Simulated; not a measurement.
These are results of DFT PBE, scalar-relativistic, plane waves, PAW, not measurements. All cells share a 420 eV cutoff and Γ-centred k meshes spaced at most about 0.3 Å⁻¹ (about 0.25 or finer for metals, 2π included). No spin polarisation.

These are static total energies at zero pressure.

Two relaxed structures of TiGe8Mo3:

A.

```yaml
crystal:
  lattice:
    - [4.36000, -4.40424, 0.00000]
    - [4.36000, 4.40424, 0.00000]
    - [0.00000, 0.00000, 4.90384]
  atoms:
    - { symbol: Ti, position: [0.00000, 0.00000, 0.50000] }
    - { symbol: Ge, position: [0.83951, 0.83951, 0.00000] }
    - { symbol: Ge, position: [0.33903, 0.33903, 0.50000] }
    - { symbol: Ge, position: [0.66379, 0.16289, 0.24870] }
    - { symbol: Ge, position: [0.16289, 0.66379, 0.75130] }
    - { symbol: Ge, position: [0.33621, 0.83711, 0.24870] }
    - { symbol: Ge, position: [0.83711, 0.33621, 0.75130] }
    - { symbol: Ge, position: [0.16049, 0.16049, 0.00000] }
    - { symbol: Ge, position: [0.66097, 0.66097, 0.50000] }
    - { symbol: Mo, position: [0.50000, 0.50000, 0.00000] }
    - { symbol: Mo, position: [0.00000, 0.50000, 0.26717] }
    - { symbol: Mo, position: [0.50000, 0.00000, 0.73283] }
```

B.

```yaml
crystal:
  lattice:
    - [3.33526, 0.00000, 0.00000]
    - [0.00000, 6.69621, 0.00000]
    - [0.00000, 0.00000, 8.36742]
  atoms:
    - { symbol: Ti, position: [0.50000, 0.50000, 0.50000] }
    - { symbol: Ge, position: [0.00000, 0.75233, 0.66249] }
    - { symbol: Ge, position: [0.50000, 0.00000, 0.16229] }
    - { symbol: Ge, position: [0.00000, 0.24767, 0.66249] }
    - { symbol: Ge, position: [0.50000, 0.50000, 0.16033] }
    - { symbol: Ge, position: [0.00000, 0.75233, 0.33751] }
    - { symbol: Ge, position: [0.50000, 0.00000, 0.83771] }
    - { symbol: Ge, position: [0.00000, 0.24767, 0.33751] }
    - { symbol: Ge, position: [0.50000, 0.50000, 0.83967] }
    - { symbol: Mo, position: [0.00000, 0.75235, 0.00000] }
    - { symbol: Mo, position: [0.50000, 0.00000, 0.50000] }
    - { symbol: Mo, position: [0.00000, 0.24765, 0.00000] }
```

**Question.** Which would you expect to be lower, and how large is the difference?

**Answer.** B is lower, by 49 meV/atom. A has space group C222 (No. 21), 15.7 Å³/atom and no gap on its mesh; B has space group Pmmm (No. 47), 15.6 Å³/atom and no gap. Counting Ge atoms around Mo and Ti (those within 1.25 times the shortest such distance or 1.15 times the sum of covalent radii, 1.27 where that leaves under three), A and B both have Ti 10, Mo 10. A holds Ge–Ge chains (shortest 2.59 Å); in B the shortest Ge–Ge distance is 2.68 Å, near bonding range too. Both come from invented guesses. Shaken at random and relaxed again, A came back. Shaken at random and relaxed again, B came back.

Cells without such a test can be saddle points.
